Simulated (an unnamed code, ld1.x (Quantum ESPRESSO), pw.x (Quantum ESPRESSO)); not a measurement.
# From atom to crystal: RRKJ potential for silicon

| Property | Result |
| --- | --- |
| Element | silicon (Si) |
| Generator | ld1.x (Quantum ESPRESSO) 7.5 |
| Type | norm-conserving RRKJ (Kleinman–Bylander form) |
| Functional | PBE |
| Relativity | scalar-relativistic |
| Frozen core | [Ne] |
| Valence charge | 4 |
| Reference configuration | 3s2 3p2 |
| Partial waves | 3s (bound): rc 1.45 bohr; 3p (bound): rc 1.85 bohr; 3d channel at 0.25 Ry: rc 1.70 bohr |
| Local potential | the d channel |
| Core correction | Bessel-smoothed model core inside 1.00 bohr |
| rho0 | 0.01 |

Crystal test: bcc Si in pw.x 7.5, no spin, 15³ k-points, Fermi–Dirac smearing 0.01 Ry, cutoffs 50/200 Ry. The reference is all-electron LAPW (unnamed code) with the same functional, mesh and smearing; V0 and B0 come from Birch–Murnaghan fits to the pressures at five volumes. Errors are pseudo minus all-electron; Δ is the rms difference of the E(V) curves that follow from these fits, minima aligned, over ±6 % about the mean V0. Mesh and smearing are coarse, so the numbers serve the comparison and aren't converged zero-temperature values; the lattice is a test structure that the element need not adopt.

All-electron: a0 = 3.083 Å (V0 = 14.65 Å³/atom), B0 = 93.0 GPa.

Question: How far does the potential miss the all-electron equation of state?

Answer: mean pressure error (GPa): -0.77; a0 (Å): 3.074; a0 error (%): -0.27; B0 error (%): +0.7; Δ (meV/atom): 2.4.

```tsv
V (Å³/atom)	P all-electron (GPa)	P pseudo (GPa)
13.863	5.77	4.85
14.228	2.88	2.05
14.593	0.35	-0.41
14.958	-1.86	-2.56
15.323	-3.80	-4.44
```

Question: At the middle volume, how do free energy and pressure move when the wave cutoff is lowered (ecutrho kept at four times it)?

Answer:

```json
{"cutoff (Ry)": "22", "shift of F (meV/atom)": "+91.3", "shift of P (GPa)": "-0.50"}
{"cutoff (Ry)": "30", "shift of F (meV/atom)": "+39.6", "shift of P (GPa)": "-1.02"}
{"cutoff (Ry)": "40", "shift of F (meV/atom)": "+4.3", "shift of P (GPa)": "-0.31"}
```

Input at the middle volume:

```
&control
  calculation='scf', prefix='x', pseudo_dir='./', outdir='./tmp', tstress=.true., disk_io='none'
/
&system
  ibrav=0, nat=1, ntyp=1, ecutwfc=50, ecutrho=200, nbnd=9,
  occupations='smearing', smearing='fd', degauss=0.01
/
&electrons
  conv_thr=1e-09, mixing_beta=0.4, electron_maxstep=70
/
ATOMIC_SPECIES
Si 1.0 Si.UPF
CELL_PARAMETERS angstrom
  -1.53943562 1.53943562 1.53943562
  1.53943562 -1.53943562 1.53943562
  1.53943562 1.53943562 -1.53943562
ATOMIC_POSITIONS crystal
Si 0.0000 0.0000 0.0000
K_POINTS automatic
15 15 15 0 0 0
```

```bash
pw.x < Si.scf.in > Si.scf.out
```

Lines of the output:

```
Message from routine setup:
     using ibrav=0 with symmetry is DISCOURAGED, use correct ibrav instead
     lattice parameter (alat)  =       5.0387  a.u.
     unit-cell volume          =      98.4784 (a.u.)^3
     number of electrons       =         4.00
     number of Kohn-Sham states=            9
     kinetic-energy cutoff     =      50.0000  Ry
     charge density cutoff     =     200.0000  Ry
     scf convergence threshold =      1.0E-09
     Exchange-correlation= PBE
     number of k points=   120  Fermi-Dirac smearing, width (Ry)=  0.0100
     iteration #  1     ecut=    50.00 Ry     beta= 0.40
     total energy              =     -18.05574278 Ry
     estimated scf accuracy    <       0.00405017 Ry
     iteration #  2     ecut=    50.00 Ry     beta= 0.40
     total energy              =     -18.05530075 Ry
     estimated scf accuracy    <       0.00117627 Ry
     iteration #  3     ecut=    50.00 Ry     beta= 0.40
     total energy              =     -18.05539206 Ry
     estimated scf accuracy    <       0.00000604 Ry
     iteration #  4     ecut=    50.00 Ry     beta= 0.40
     total energy              =     -18.05539719 Ry
     estimated scf accuracy    <       0.00000006 Ry
     iteration #  5     ecut=    50.00 Ry     beta= 0.40
     total energy              =     -18.05539721 Ry
     estimated scf accuracy    <       0.00000001 Ry
     iteration #  6     ecut=    50.00 Ry     beta= 0.40
     the Fermi energy is    10.4629 ev
!    total energy              =     -18.05539721 Ry
     estimated scf accuracy    <          1.8E-10 Ry
     smearing contrib. (-TS)   =      -0.00186331 Ry
     The total energy is F=E-TS. E is the sum of the following terms:
     one-electron contribution =       4.73306656 Ry
     hartree contribution      =       0.02934581 Ry
     xc contribution           =     -12.80812578 Ry
     ewald contribution        =     -10.00782050 Ry
     convergence has been achieved in   6 iterations
          total   stress  (Ry/bohr**3)                   (kbar)     P=       -4.13
     Message from routine punch:
     Nothing written, as per user request (disk_io='none')
```

The run at the middle volume (120 k-points, 6 iterations) took about 6.8 s on one core of a shared host (Neoverse-V1, 32 threads, 247 GiB, load 17).
